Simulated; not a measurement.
# A decomposition energy, worked out: InGaAs2

The calculation used DFT PBE, scalar-relativistic, plane waves, PAW. All cells share a 420 eV cutoff and Γ-centred k meshes spaced at most about 0.3 Å⁻¹ (about 0.25 or finer for metals, 2π included). No spin polarisation.

The zero of energy is the elements' standard structures at the same level; no fitted shifts are applied.

All energies are static (0 K, no zero-point motion). The reference form of As is held partly by dispersion forces, which this level lacks.

A trial structure of InGaAs2 (reached from: random cell; relaxed: space group P3m1 (No. 156), a = 3.769 Å, c = 8.668 Å) has a formation energy of 0.256 eV/atom. It holds As–As pairs (shortest 2.40 Å). At its composition the lowest mixture among the elements and 9 reference phases computed alike (others may be missing) consists of these:

```
       phase  source  ΔE_f (eV/atom)
GaAs (F-43m)     COD          -0.352
InAs (F-43m)     COD          -0.244
```

Problem. Write the balanced decomposition and find its energy per atom, per formula unit and per mole of formula units.

Solution. Balancing In, Ga and As gives InGaAs2 → GaAs + InAs. The left side holds 4 atoms, and the products take 2/4 (GaAs) and 2/4 (InAs) of them. The mixture therefore lies at 2/4 × (-0.352) + 2/4 × (-0.244) = -0.298 eV/atom. The reaction energy is -0.298 − (0.256) = -0.554 eV/atom. Times 4 atoms that is -2.216 eV per InGaAs2, and times 96.485 it is -214 kJ per mole of InGaAs2. Decomposition is downhill, so the trial structure is unstable against this mixture.
